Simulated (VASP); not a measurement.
PtCl2:

```
CELL_PARAMETERS angstrom
0.00000 3.12777 3.12777
3.12777 0.00000 3.12777
3.12777 3.12777 0.00000
ATOMIC_POSITIONS crystal
Pt 0.00000 0.00000 0.00000
Cl 0.25000 0.25000 0.25000
Cl 0.75000 0.75000 0.75000
```

The cell comes from a database or a generator and needn't be the stable form of this composition.

Base run:

| Property | Result |
| --- | --- |
| Program | VASP 6.6.1 |
| Functional | PBE |
| Potentials or basis | VASP PAW PBE potentials, release 64 (Pt, Cl) |
| Cutoff | 520 eV |
| k mesh | 5 × 5 × 5 |
| Occupations | gaussian, width 0.05 eV |
| Spin | collinear spin, ferromagnetic start |
| Starting moments | [0.5, 0.0, 0.0] μB |
| Hubbard terms | Pt d U = 8 eV |

Its results: pressure 0.5 GPa; site moments Pt +1.39; Cl +0.32 μB.

Question: The run is repeated on the same cell with these changes: functional from PBE to PBEsol; fixed moment from none to 1 μB. What comes out?

Answer: Pressure -5.8 GPa; site moments Pt +0.91; Cl +0.09 μB.

Caveats: the PAW data sets were made with another functional, which shifts forces and pressure a little (some runs); the total moment is fixed, so each spin has its own Fermi level (some runs).

Wall times with 3 atoms in the input: PBEsol+U single point, 24 s on one MPI rank of Intel Xeon 6975P-C (Granite Rapids); PBE+U single point, 40 s on one MPI rank of Intel Xeon Platinum 8259CL (Skylake/Cascade Lake). Launch command: `mpirun -np 1 vasp_std > vasp.out`. Each time covers all that its run computed. The hosts were shared with other jobs, which can slow a run.
